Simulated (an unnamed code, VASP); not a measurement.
## One calculation of Zr2N, two programs

The input INCAR:

```
PREC = Accurate
ENCUT = 520
EDIFF = 1E-6
ISMEAR = 0
SIGMA = 0.1
LREAL = False
LASPH = True
NELM = 100
ALGO = Fast
ISIF = 2
LWAVE = False
LCHARG = True
LDIPOL = True
IDIPOL = 3
DIPOL = 0.5 0.5 0.404
GGA = PE
IVDW = 12
LELF = True
LVHAR = True
LVACPOTAV = True
NBANDS = 38
```

The input KPOINTS:

```
Automatic mesh
0
Gamma
  12 12 1
```

POSCAR

```
Zr2N
1.0
    3.2174033418      0.0000000000      0.0000000000
   -1.6087016709      2.7863530283      0.0000000000
    0.0000000000      0.0000000000     22.4910054321
Zr N
4 2
Direct
    0.3333333333      0.6666666667      0.3110355710
    0.6666666667      0.3333333333      0.2000799837
    0.6666666667      0.8333333333      0.6087324763
    0.3333333333      1.1666666667      0.4977768891
    0.0000000000      0.0000000000      0.2555577773
    1.0000000000      1.5000000000      0.5532546827
```

Input for the unnamed code:

```yaml
crystal:
  lattice:
    - [3.2174033418, 0.0, 0.0]
    - [-1.6087016709, 2.7863530283, 0.0]
    - [0.0, 0.0, 22.4910054321]
  atoms:
    - { symbol: Zr, position: [0.3333333333, 0.6666666667, 0.311035571] }
    - { symbol: Zr, position: [0.6666666667, 0.3333333333, 0.2000799837] }
    - { symbol: "N", position: [0.0, 0.0, 0.2555577773] }
    - { symbol: Zr, position: [0.6666666667, 0.8333333333, 0.6087324763] }
    - { symbol: Zr, position: [0.3333333333, 1.1666666667, 0.4977768891] }
    - { symbol: "N", position: [1.0, 1.5, 0.5532546827] }
basis:
  ecutwfc: 420
kpoints:
  mp_grid: { grid: [12, 12, 1] }
hamiltonian:
  xc: pbe
  pseudopotentials: { kind: paw, paw: { folder: soft_1 } }
  dispersion: d3bj
scf:
  occupations: { method: gaussian, width: 0.1 }
output:
  forces: true
  eigenvalues: true
efield:
  axis: 3
  dipole_correction: true
  ramp_width: 0.04
```

Alike in both runs: task single point; functional PBE; dispersion D3(BJ); k mesh 12 × 12 × 1; occupations gaussian, width 0.1 eV; no spin polarisation.

```csv
,VASP,unnamed code
version,VASP 6.6.1,unnamed code
potentials or method,"VASP PAW PBE potentials, release 64 (Zr_sv, N)","scalar-relativistic, plane waves, PAW"
plane-wave cutoff (eV),520,420
valence electrons in the cell,58,58
```

```csv
,VASP,unnamed code,unnamed code less VASP
gap on the k mesh at the Fermi level (eV),none,none,-
rms of the force components (eV/Å),0.361,0.352,-0.0086
"work function, face that differs most (eV)",4.48,4.48,+0.003
```

A gap of «none» marks a metal or a gap that the smearing closes. The unnamed code warned: «vacuum_density_over_bound».

Cost of the runs:

- unnamed code: 53 s of wall time on 1 thread of an Arm Neoverse N1, started by `dft run input.yaml --threads 1 --pin off --max-ram 3072MiB --backend cpu --events-out ev --progress --plain --runs-dir out`.

Each time is that of a single run on a shared host, so it is rough. A run may also have computed things that aren't shown. The unnamed code was a development build.
